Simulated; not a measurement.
A 15-atom cell of Y2Lu4O9 built on the B-type structure (relaxed group C2/m): a relaxation of cell and atoms in a PAW code (PBE). The start is a rough guess from atomic radii.

```yaml
crystal:
  lattice:
    - [6.93106867, -1.73458793, 0.0]
    - [6.93106867, 1.73458793, 0.0]
    - [-1.50939546, 0.0, 8.43255214]
  atoms:
    - { symbol: "Y", position: [0.63532716, 0.63532716, 0.48719576] }
    - { symbol: "Y", position: [0.36467284, 0.36467284, 0.51280424] }
    - { symbol: Lu, position: [0.03316867, 0.03316867, 0.81319817] }
    - { symbol: Lu, position: [0.69055551, 0.69055551, 0.13726837] }
    - { symbol: Lu, position: [0.30944449, 0.30944449, 0.86273163] }
    - { symbol: Lu, position: [0.96683133, 0.96683133, 0.18680183] }
    - { symbol: O, position: [0.12755454, 0.12755454, 0.28226511] }
    - { symbol: O, position: [0.8253843, 0.8253843, 0.03009814] }
    - { symbol: O, position: [0.79339158, 0.79339158, 0.37664769] }
    - { symbol: O, position: [0.47094756, 0.47094756, 0.34315326] }
    - { symbol: O, position: [0.52905244, 0.52905244, 0.65684674] }
    - { symbol: O, position: [0.5, 0.5, 0.0] }
    - { symbol: O, position: [0.1746157, 0.1746157, 0.96990186] }
    - { symbol: O, position: [0.20660842, 0.20660842, 0.62335231] }
    - { symbol: O, position: [0.87244546, 0.87244546, 0.71773489] }
kpoints:
  mp_grid: { grid: [8, 8, 4] }
hamiltonian:
  xc: pbe
scf:
  occupations: { method: fermi_dirac, width: 0.02 }
relax:
  f_tol: 0.005
  cell: {}
```

The trajectory has 10 recorded frames, each with positions in Å and forces in eV/Å. The last, and any step after a large change of cell, is solved on a basis re-selected at its cell; pressure is positive in compression.

Step 1: energy 0.0 meV/atom from step 1, largest force component 0.448 eV/Å, pressure -1.15 GPa
```xyz
15
Lattice="6.9311 -1.7346 0.0000 6.9311 1.7346 0.0000 -1.5094 0.0000 8.4326" Properties=species:S:1:pos:R:3:forces:R:3 pbc="T T T"
Y     8.0716    0.0000    4.1083   -0.0059    0.0000   -0.0595
Y     4.2811    0.0000    4.3242    0.0059    0.0000    0.0595
Lu   -0.7676    0.0000    6.8573   -0.1565    0.0000    0.0526
Lu    9.3654    0.0000    1.1575    0.1324    0.0000   -0.1849
Lu    2.9874    0.0000    7.2750   -0.1324    0.0000    0.1849
Lu   13.1204    0.0000    1.5752    0.1565    0.0000   -0.0526
O     1.3421    0.0000    2.3802   -0.0601    0.0000   -0.3324
O    11.3962    0.0000    0.2538    0.0355    0.0000    0.0432
O    10.4296    0.0000    3.1761   -0.1608    0.0000   -0.3398
O     6.0104    0.0000    2.8937   -0.0076    0.0000   -0.4479
O     6.3424    0.0000    5.5389    0.0076    0.0000    0.4479
O     6.9311    0.0000    0.0000    0.0000    0.0000    0.0000
O     0.9566    0.0000    8.1787   -0.0355    0.0000   -0.0432
O     1.9231    0.0000    5.2565    0.1608    0.0000    0.3398
O    11.0106    0.0000    6.0523    0.0601    0.0000    0.3324
```

Step 2: energy -2.1 meV/atom from step 1, largest force component 0.470 eV/Å, pressure +0.28 GPa
```xyz
15
Lattice="6.9891 -1.7200 -0.0332 6.9891 1.7200 -0.0332 -1.5625 0.0000 8.3890" Properties=species:S:1:pos:R:3:forces:R:3 pbc="T T T"
Y     8.1079    0.0000    4.0494    0.2537    0.0000    0.0163
Y     4.3077    0.0000    4.2730   -0.2537    0.0000   -0.0163
Lu   -0.8366    0.0000    6.8564   -0.1259    0.0000   -0.1661
Lu    9.4441    0.0000    1.0580   -0.0005    0.0000    0.4696
Lu    2.9716    0.0000    7.2645    0.0005    0.0000   -0.4696
Lu   13.2522    0.0000    1.4661    0.1259    0.0000    0.1661
O     1.3522    0.0000    2.2925   -0.1414    0.0000    0.1754
O    11.4900    0.0000    0.2290   -0.0609    0.0000   -0.0304
O    10.4815    0.0000    3.0622    0.0236    0.0000    0.3341
O     6.0371    0.0000    2.8007    0.0299    0.0000    0.2299
O     6.3786    0.0000    5.5218   -0.0299    0.0000   -0.2299
O     6.9891    0.0000   -0.0332    0.0000    0.0000    0.0000
O     0.9257    0.0000    8.0935    0.0609    0.0000    0.0304
O     1.9341    0.0000    5.2603   -0.0236    0.0000   -0.3341
O    11.0635    0.0000    6.0300    0.1414    0.0000   -0.1754
```

Step 3: energy -4.4 meV/atom from step 1, largest force component 0.119 eV/Å, pressure -0.07 GPa
```xyz
15
Lattice="6.9897 -1.7239 -0.0271 6.9897 1.7239 -0.0271 -1.5551 0.0000 8.3824" Properties=species:S:1:pos:R:3:forces:R:3 pbc="T T T"
Y     8.1181    0.0000    4.0446    0.0873    0.0000    0.0252
Y     4.3061    0.0000    4.2836   -0.0873    0.0000   -0.0252
Lu   -0.8184    0.0000    6.8378   -0.1191    0.0000    0.0181
Lu    9.4489    0.0000    1.0920    0.0417    0.0000    0.0652
Lu    2.9753    0.0000    7.2362   -0.0417    0.0000   -0.0652
Lu   13.2426    0.0000    1.4904    0.1191    0.0000   -0.0181
O     1.3415    0.0000    2.3090   -0.0357    0.0000    0.0620
O    11.4882    0.0000    0.2270   -0.0186    0.0000    0.0010
O    10.4844    0.0000    3.0997   -0.0654    0.0000    0.0081
O     6.0386    0.0000    2.8241    0.0015    0.0000   -0.0253
O     6.3856    0.0000    5.5041   -0.0015    0.0000    0.0253
O     6.9897    0.0000   -0.0271    0.0000    0.0000    0.0000
O     0.9360    0.0000    8.1012    0.0186    0.0000   -0.0010
O     1.9399    0.0000    5.2284    0.0654    0.0000   -0.0081
O    11.0827    0.0000    6.0192    0.0357    0.0000   -0.0620
```

Task: Estimate where the relaxation ends.

Result:
Step 4: energy -4.7 meV/atom from step 1, largest force component 0.111 eV/Å, pressure -0.10 GPa
```xyz
15
Lattice="7.0089 -1.7196 -0.0300 7.0089 1.7196 -0.0300 -1.5628 0.0000 8.3912" Properties=species:S:1:pos:R:3:forces:R:3 pbc="T T T"
Y     8.1441    0.0000    4.0479   -0.0256    0.0000   -0.0027
Y     4.3110    0.0000    4.2834    0.0256    0.0000    0.0027
Lu   -0.8373    0.0000    6.8569   -0.0386    0.0000   -0.1111
Lu    9.4860    0.0000    1.0960   -0.0118    0.0000    0.0520
Lu    2.9691    0.0000    7.2352    0.0118    0.0000   -0.0520
Lu   13.2924    0.0000    1.4744    0.0386    0.0000    0.1111
O     1.3387    0.0000    2.3218    0.0266    0.0000   -0.0351
O    11.5228    0.0000    0.2209   -0.0316    0.0000   -0.0202
O    10.4898    0.0000    3.1061   -0.0079    0.0000   -0.0359
O     6.0476    0.0000    2.8179   -0.0099    0.0000   -0.0181
O     6.4075    0.0000    5.5134    0.0099    0.0000    0.0181
O     7.0089    0.0000   -0.0300    0.0000    0.0000    0.0000
O     0.9323    0.0000    8.1103    0.0316    0.0000    0.0202
O     1.9653    0.0000    5.2252    0.0079    0.0000    0.0359
O    11.1163    0.0000    6.0095   -0.0266    0.0000    0.0351
```

Step 5: energy -4.8 meV/atom from step 1, largest force component 0.047 eV/Å, pressure -0.04 GPa
```xyz
15
Lattice="7.0058 -1.7198 -0.0311 7.0058 1.7198 -0.0311 -1.5635 0.0000 8.3899" Properties=species:S:1:pos:R:3:forces:R:3 pbc="T T T"
Y     8.1400    0.0000    4.0472   -0.0069    0.0000    0.0072
Y     4.3081    0.0000    4.2805    0.0069    0.0000   -0.0072
Lu   -0.8419    0.0000    6.8497    0.0266    0.0000    0.0360
Lu    9.4818    0.0000    1.0958    0.0133    0.0000   -0.0468
Lu    2.9663    0.0000    7.2319   -0.0133    0.0000    0.0468
Lu   13.2900    0.0000    1.4781   -0.0266    0.0000   -0.0360
O     1.3442    0.0000    2.3208   -0.0258    0.0000    0.0111
O    11.5176    0.0000    0.2184    0.0165    0.0000    0.0157
O    10.4884    0.0000    3.0993    0.0039    0.0000    0.0316
O     6.0455    0.0000    2.8175    0.0097    0.0000    0.0143
O     6.4026    0.0000    5.5102   -0.0097    0.0000   -0.0143
O     7.0058    0.0000   -0.0311    0.0000    0.0000    0.0000
O     0.9306    0.0000    8.1093   -0.0165    0.0000   -0.0157
O     1.9597    0.0000    5.2285   -0.0039    0.0000   -0.0316
O    11.1040    0.0000    6.0070    0.0258    0.0000   -0.0111
```

Step 6: energy -4.8 meV/atom from step 1, largest force component 0.006 eV/Å, pressure +0.01 GPa
```xyz
15
Lattice="7.0028 -1.7199 -0.0313 7.0028 1.7199 -0.0313 -1.5631 0.0000 8.3904" Properties=species:S:1:pos:R:3:forces:R:3 pbc="T T T"
Y     8.1355    0.0000    4.0468    0.0061    0.0000   -0.0032
Y     4.3070    0.0000    4.2811   -0.0061    0.0000    0.0032
Lu   -0.8394    0.0000    6.8509   -0.0048    0.0000    0.0000
Lu    9.4769    0.0000    1.0943   -0.0029    0.0000   -0.0018
Lu    2.9656    0.0000    7.2336    0.0029    0.0000    0.0018
Lu   13.2819    0.0000    1.4769    0.0048    0.0000    0.0000
O     1.3412    0.0000    2.3201   -0.0032    0.0000   -0.0011
O    11.5123    0.0000    0.2188   -0.0001    0.0000    0.0008
O    10.4830    0.0000    3.1012    0.0021    0.0000    0.0011
O     6.0431    0.0000    2.8178    0.0008    0.0000    0.0009
O     6.3994    0.0000    5.5101   -0.0008    0.0000   -0.0009
O     7.0028    0.0000   -0.0313    0.0000    0.0000    0.0000
O     0.9302    0.0000    8.1091    0.0001    0.0000   -0.0008
O     1.9595    0.0000    5.2267   -0.0021    0.0000   -0.0011
O    11.1013    0.0000    6.0077    0.0032    0.0000    0.0011
```

Step 7: energy -4.8 meV/atom from step 1, largest force component 0.001 eV/Å, pressure 0.00 GPa
```xyz
15
Lattice="7.0029 -1.7200 -0.0312 7.0029 1.7200 -0.0312 -1.5630 0.0000 8.3905" Properties=species:S:1:pos:R:3:forces:R:3 pbc="T T T"
Y     8.1361    0.0000    4.0467    0.0010    0.0000    0.0000
Y     4.3067    0.0000    4.2815   -0.0010    0.0000    0.0000
Lu   -0.8395    0.0000    6.8509   -0.0007    0.0000   -0.0009
Lu    9.4768    0.0000    1.0941   -0.0007    0.0000   -0.0014
Lu    2.9660    0.0000    7.2340    0.0007    0.0000    0.0014
Lu   13.2823    0.0000    1.4773    0.0007    0.0000    0.0009
O     1.3411    0.0000    2.3199    0.0000    0.0000    0.0004
O    11.5124    0.0000    0.2191   -0.0001    0.0000   -0.0001
O    10.4830    0.0000    3.1015    0.0001    0.0000    0.0010
O     6.0432    0.0000    2.8181    0.0008    0.0000   -0.0005
O     6.3996    0.0000    5.5101   -0.0008    0.0000    0.0005
O     7.0029    0.0000   -0.0312    0.0000    0.0000    0.0000
O     0.9303    0.0000    8.1090    0.0001    0.0000    0.0001
O     1.9598    0.0000    5.2267   -0.0001    0.0000   -0.0010
O    11.1016    0.0000    6.0083    0.0000    0.0000   -0.0004
```

Step 8: energy -4.7 meV/atom from step 1, largest force component 0.002 eV/Å, pressure -0.01 GPa
```xyz
15
Lattice="7.0029 -1.7200 -0.0312 7.0029 1.7200 -0.0312 -1.5630 0.0000 8.3905" Properties=species:S:1:pos:R:3:forces:R:3 pbc="T T T"
Y     8.1361    0.0000    4.0467    0.0009    0.0000    0.0000
Y     4.3067    0.0000    4.2815   -0.0009    0.0000    0.0000
Lu   -0.8395    0.0000    6.8509   -0.0012    0.0000   -0.0007
Lu    9.4768    0.0000    1.0941   -0.0002    0.0000   -0.0015
Lu    2.9660    0.0000    7.2340    0.0002    0.0000    0.0015
Lu   13.2823    0.0000    1.4773    0.0012    0.0000    0.0007
O     1.3411    0.0000    2.3199   -0.0001    0.0000    0.0004
O    11.5124    0.0000    0.2191   -0.0007    0.0000    0.0008
O    10.4830    0.0000    3.1015    0.0002    0.0000    0.0013
O     6.0432    0.0000    2.8181    0.0006    0.0000   -0.0004
O     6.3996    0.0000    5.5101   -0.0006    0.0000    0.0004
O     7.0029    0.0000   -0.0312    0.0000    0.0000    0.0000
O     0.9303    0.0000    8.1090    0.0007    0.0000   -0.0008
O     1.9598    0.0000    5.2267   -0.0002    0.0000   -0.0013
O    11.1016    0.0000    6.0083    0.0001    0.0000   -0.0004
```

Step 9: energy -4.7 meV/atom from step 1, largest force component 0.002 eV/Å, pressure 0.00 GPa
```xyz
15
Lattice="7.0085 -1.7192 -0.0322 7.0085 1.7192 -0.0322 -1.5655 0.0000 8.3886" Properties=species:S:1:pos:R:3:forces:R:3 pbc="T T T"
Y     8.1416    0.0000    4.0446    0.0006    0.0000    0.0007
Y     4.3098    0.0000    4.2795   -0.0006    0.0000   -0.0007
Lu   -0.8421    0.0000    6.8499    0.0017    0.0000   -0.0022
Lu    9.4848    0.0000    1.0925    0.0020    0.0000    0.0013
Lu    2.9666    0.0000    7.2315   -0.0020    0.0000   -0.0013
Lu   13.2936    0.0000    1.4742   -0.0017    0.0000    0.0022
O     1.3416    0.0000    2.3191   -0.0017    0.0000   -0.0012
O    11.5216    0.0000    0.2178   -0.0005    0.0000    0.0018
O    10.4904    0.0000    3.0992   -0.0001    0.0000   -0.0009
O     6.0475    0.0000    2.8165   -0.0007    0.0000   -0.0011
O     6.4039    0.0000    5.5076    0.0007    0.0000    0.0011
O     7.0085    0.0000   -0.0322    0.0000    0.0000    0.0000
O     0.9298    0.0000    8.1063    0.0005    0.0000   -0.0018
O     1.9611    0.0000    5.2249    0.0001    0.0000    0.0009
O    11.1099    0.0000    6.0050    0.0017    0.0000    0.0012
```

Step 10: energy -4.7 meV/atom from step 1, largest force component 0.002 eV/Å, pressure 0.00 GPa
```xyz
15
Lattice="7.0085 -1.7192 -0.0322 7.0085 1.7192 -0.0322 -1.5655 0.0000 8.3886" Properties=species:S:1:pos:R:3:forces:R:3 pbc="T T T"
Y     8.1416    0.0000    4.0446    0.0006    0.0000    0.0007
Y     4.3098    0.0000    4.2795   -0.0006    0.0000   -0.0007
Lu   -0.8421    0.0000    6.8499    0.0016    0.0000   -0.0022
Lu    9.4848    0.0000    1.0925    0.0020    0.0000    0.0013
Lu    2.9666    0.0000    7.2315   -0.0020    0.0000   -0.0013
Lu   13.2936    0.0000    1.4742   -0.0016    0.0000    0.0022
O     1.3416    0.0000    2.3191   -0.0017    0.0000   -0.0012
O    11.5216    0.0000    0.2178   -0.0006    0.0000    0.0018
O    10.4904    0.0000    3.0992   -0.0001    0.0000   -0.0009
O     6.0475    0.0000    2.8165   -0.0007    0.0000   -0.0011
O     6.4039    0.0000    5.5076    0.0007    0.0000    0.0011
O     7.0085    0.0000   -0.0322    0.0000    0.0000    0.0000
O     0.9298    0.0000    8.1063    0.0006    0.0000   -0.0018
O     1.9611    0.0000    5.2249    0.0001    0.0000    0.0009
O    11.1099    0.0000    6.0050    0.0017    0.0000    0.0012
```

The walk took 8 steps and changed the volume by -0.4 %. The last SCF, on a fresh basis, lies 4.7 meV an atom below the first. At the end: the symmetry is C2/m (No. 12, monoclinic); conventional cell a = 14.017 Å, b = 3.438 Å, c = 8.533 Å, β = 100.8°, 13.46 Å³ an atom. Around Y lie 7 O at 2.23–2.53 Å; around Lu lie 6 O at 2.17–2.42 Å; around Lu lie 7 O at 2.22–2.72 Å; around O lie 3 Lu at 2.21–2.38 Å and 2 Y at 2.47 Å; around O lie 4 Lu at 2.17–2.22 Å; around O lie 3 Y at 2.23–2.53 Å and 1 Lu at 2.24 Å; around O lie 2 Lu at 2.17 Å and 2 Y at 2.27–2.43 Å; around O lie 6 Lu at 2.42–2.72 Å.

Task: It ran on 1 × NVIDIA H100 80GB HBM3 with 2 threads of AMD EPYC 7R13 Processor (Zen 3), on a shared host. About how long did it take, and how much host memory at the peak?

Result: About 5.1 min, with a peak of 1.2 GiB.

(Calculated; spin-unpolarised; the phase may be known or hypothetical.)
